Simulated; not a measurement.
**Relaxing Te2S3**

Theory: DFT r2SCAN, scalar-relativistic, plane waves, PAW. Cutoff 500 eV, Γ-centred k mesh, Gaussian smearing, no spin polarisation in the final step.

Te2S3 was placed on the tetradymite structure type (R-3m, No. 166), with Te in place of Bi, S in place of Te, at a guessed volume.

```
CELL_PARAMETERS angstrom
2.01184 1.16153 9.32588
-2.01184 1.16153 9.32588
0.00000 -2.32307 9.32588
ATOMIC_POSITIONS crystal
Te 0.40000 0.40000 0.40000
Te 0.60000 0.60000 0.60000
S 0.00000 0.00000 0.00000
S 0.20950 0.20950 0.20950
S 0.79050 0.79050 0.79050
```

Cell and atoms relax at zero pressure; the relaxation can't lower the symmetry of the start. After a coarse first stage the cell is made exact in the group found at 0.06 Å.

Formation energies are uncorrected and refer to the elements' standard structures at the same level.

Describe the relaxed structure.

It keeps R-3m (No. 166). The result has the tetradymite structure. Conventional cell: a = 4.198 Å, c = 24.789 Å. Te is coordinated by 3 S at 2.68 Å and 3 S at 2.91 Å; S on Wyckoff site a (1 atom of the primitive cell) has 6 Te at 2.91 Å; S on Wyckoff site c (2 atoms of the primitive cell) is coordinated by 3 Te at 2.68 Å.

```cif
data_structure
_symmetry_space_group_name_H-M 'R-3m:H'
_symmetry_Int_Tables_number 166
_cell_length_a 4.1978
_cell_length_b 4.1978
_cell_length_c 24.7893
_cell_angle_alpha 90.000
_cell_angle_beta 90.000
_cell_angle_gamma 120.000
_cell_volume 378.30
loop_
_atom_site_label
_atom_site_type_symbol
_atom_site_symmetry_multiplicity
_atom_site_Wyckoff_symbol
_atom_site_fract_x
_atom_site_fract_y
_atom_site_fract_z
_atom_site_occupancy
Te1 Te 6 c 0.66667 0.33333 0.73198 1
S1 S 3 a 0.00000 0.00000 0.00000 1
S2 S 6 c 0.33333 0.66667 0.88901 1
```

What are its volume, energy, density and gap?

The volume per atom is 25.2 Å³. The density is 4.6 g/cm³. The energy over the elements is 0.27 eV/atom and the gap on the 12×12×12 mesh is 0 eV (a metal).

The final run used a 12×12×12 mesh on its 5-atom cell and 0.10 eV smearing. The k mesh leaves about 4 meV/atom of noise in metals. No dispersion correction is applied, so the spacing between layers, chains or molecules is poorly fixed, and with it the volume and density. Spin–orbit coupling is left out. Symmetry constrained the relaxation, so the result can be a saddle point. The steps took of the order of 18 core-minutes in all.